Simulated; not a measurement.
## I, one cell by several methods

```
I
1.0
     3.46358    0.00000    0.00000
     0.00000    3.46358    0.00000
     0.00000    0.00000    3.46358
I
1
Direct
  0.00000 0.00000 0.00000
```

The structure comes from a relaxation in the same program, started in the sc type, and has space group Pm-3m. Whether it is a known phase or the ground state wasn't checked.

No spin–orbit coupling, which matters for the heavy atoms here.

All numbers are computed: DFT, r2SCAN, PAW with the program's default frozen-core files, scalar-relativistic; DFT, r2SCAN, all-electron LAPW, scalar-relativistic.

For PAW: a Γ-centred 13×13×13 k mesh, Fermi–Dirac smearing of 0.05 eV, cutoff 500 eV, no spin polarisation; the PAW files were made with PBE, and the program remakes their frozen cores for this functional. LAPW targets a basis error of 0.5 meV/atom. The runs share mesh, smearing and spin set-up. Plane-wave (PAW) pressures include the program's estimate of the Pulay term.

Stress and pressure are positive in compression.

Levels count from the Fermi level.

```csv
quantity,PAW,LAPW
pressure (GPa),-0.23,-0.24
highest filled level at X (eV),-4.757,-4.756
lowest empty level at X (eV),0.516,0.516
highest filled level at M (eV),-3.825,-3.824
lowest empty level at M (eV),1.148,1.147
highest filled level at R (eV),-3.001,-3.000
lowest empty level at R (eV),6.048,6.050
```

Time and hardware: of two timed runs behind this, the shorter took 6.7 s of wall time and the longer 7 s, on one thread (processor not recorded). The program was a development build.
